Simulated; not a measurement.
An input:

```yaml
crystal:
  lattice:
    - [0.0, 2.7016643793, 2.7016643793]
    - [2.7016643793, 0.0, 2.7016643793]
    - [2.7016643793, 2.7016643793, 0.0]
  atoms:
    - { symbol: Si, position: [0.5, 0.5, 0.5] }
    - { symbol: Si, position: [0.75, 0.75, 0.75] }
hamiltonian:
  xc: lda
  pseudopotentials:
    kind: paw
    paw:
      Si: "pseudopotentials/Si.paw"
basis:
  ecutwfc: 420
  fft_grid_basis: typed
kpoints:
  mp_grid: { grid: [8, 8, 8], shift: [0, 0, 0] }
magnetization:
  spin_polarized: false
scf:
  occupations: { method: fermi_dirac, width: 0.05 }
  lower_state_search: "off"
output:
  stress: true
```

and its output:

```
Warning: the record states the generating functional pbe (its physics header spells it `PBE`), which answers neither for hamiltonian.xc's functional nor for the lda family's — results may be inconsistent (PPs are generated against a specific XC)
Engine: dft, aarch64-unknown-linux-gnu
Pseudopotentials: kind: paw
Pseudopotential: Si, paw, valence charge 4, recommended cutoff 420 eV (normal) 
Functional definition: SPW92
  exchange = slater_x
  correlation = pw_c
Crystal: 2 atoms, lattice volume = 39.439 Å³
Basis set: ecut = 420 eV, 749 PW (Γ)
Bands: 8, of which v1, the nominal top of the filled ones, is band 4 counted from 1 (3 counted from 0)
Symmetry: 48 space group operations
Space group: Fd-3m (ITA 227), of the structure as read, at distance tolerance 3.4e-5 Å
k-points: 29 of 512
Non-local potential: Si, projectors of the file, l = 0: 2, l = 1: 2, l = 2: 2
PAW form: soft (Blöchl's): semilocal exchange-correlation on the pseudo side does not see the compensation charge
PAW frozen core: Si, regenerated for the run's functional, and the local potential with it (the file was generated under x = pbe(κ = 0.804, μ = 0.2195149727645171), c = pbe(β = 0.06672455060314922))
PAW one-centre angular grid: Si, 110 points (default); XC on 64 Gauss nodes
Initial density: superposition of atomic densities (neutral atoms: chi_scale 0, normalization atom), corrected by the library's trained network
Initial wavefunctions: pseudopotential atomic-orbital guess
Functional: x = slater, c = lda
SCF iter   1: F=—  HF=-1217.293122 eV  |F-HF|=—  |Δ(HF+E_count)|=         —  Δρ=4.17e-3  dr2=4.06e-3  ethr=1.77e-3  ⟨swp⟩=5.9  Hψ=2048  notcnv=0
SCF iter   2: F=—  HF=-1217.292528 eV  |F-HF|=—  |Δ(HF+E_count)|=   5.93e-4  Δρ=1.93e-3  dr2=8.44e-4  ethr=5.08e-5  ⟨swp⟩=1.7  Hψ=503  notcnv=0
SCF iter   3: F=—  HF=-1217.292361 eV  |F-HF|=—  |Δ(HF+E_count)|=   1.68e-4  Δρ=9.26e-5  dr2=2.90e-6  ethr=1.05e-5  ⟨swp⟩=1.4  Hψ=279  notcnv=0
SCF iter   4: F=—  HF=-1217.292362 eV  |F-HF|=—  |Δ(HF+E_count)|=   1.51e-6  Δρ=2.46e-5  dr2=2.58e-7  ethr=3.63e-8  ⟨swp⟩=2.1  Hψ=350  notcnv=0
iter 5 did not close the SCF: its close was put off for the readings that it lacked (scf_convergence_deferred on its scf_iter line)
SCF iter   5: F=-1217.292362 eV  HF=-1217.292362 eV  |F-HF|=6.04e-9  |Δ(HF+E_count)|=   9.04e-8  Δρ=6.71e-6  dr2=1.37e-8  ethr=3.22e-9  ⟨swp⟩=2.0  Hψ=348  notcnv=0
SCF iter   6: F=-1217.292362 eV  HF=-1217.292362 eV  |F-HF|=1.36e-12  |Δ(HF+E_count)|=   4.28e-9  Δρ=2.11e-7  dr2=9.18e-12  ethr=1.71e-10  ⟨swp⟩=2.0  Hψ=767  notcnv=0
SCF 1 converged in 6 iterations: F = -1217.292362 eV  dr2 = 9.18e-12
SCF converged after 6 iterations
Free energy (F): -1217.292362 eV
Harris-Foulkes:  -1217.292362 eV  (|F-HF|=1.36e-12)
Internal energy: -1217.292280 eV  (E = F + TS)
E sigma→0 (E₀):  -1217.292321 eV
Entropy (-TS):   -0.000082 eV (-0.041 meV/atom)
Fermi energy:    6.436927 eV
--- Per-component energies (eV) ---
  E_band       = 8.761772
  E_kinetic    = 81.462603
  E_local      = -55.977363  (includes V_loc(G=0)·N_el)
  E_nonlocal   = 54.251053
  E_hartree    = 14.707490
  E_xc         = -109.848404
  E_vxc        = -94.561008  (∫ρ·V_xc dr)
  E_paw        = -972.366862  (= ΣΔE_a)
  E_vpaw       = -5.828495  (= ΣTr[D̂ρ^β])
  E_aug_tail   = 0.000011  (compensation charges beyond the density's cutoff)
  E_ewald      = -229.689469
  E_core_change = 0.168661  (= ΣΔE_core)
  E_smearing   = -0.000082  (= −TS)
  E_closure    = 0.000000  (closes the sum)
  Σ components = -1217.292362   (vs F -1217.292362, Δ=0.00e0)
--- Stress (GPa, compression-positive) ---
       -0.063597       0.000000       0.000000
        0.000000      -0.063597       0.000000
       -0.000000       0.000000      -0.063597
  P = ⅓ Tr σ = -0.0636 GPa (-0.636 kbar)
```

Launched by

```sh
dft run input.yaml --threads 2 --pin off --max-ram 5120MiB --backend cpu --events-out ev --progress --plain --runs-dir out
```

On 2 threads of Arm Neoverse V1 (shared host) this took about 0.5 s of wall time and 0.82 s of CPU time, with 0.25 GiB at the peak.
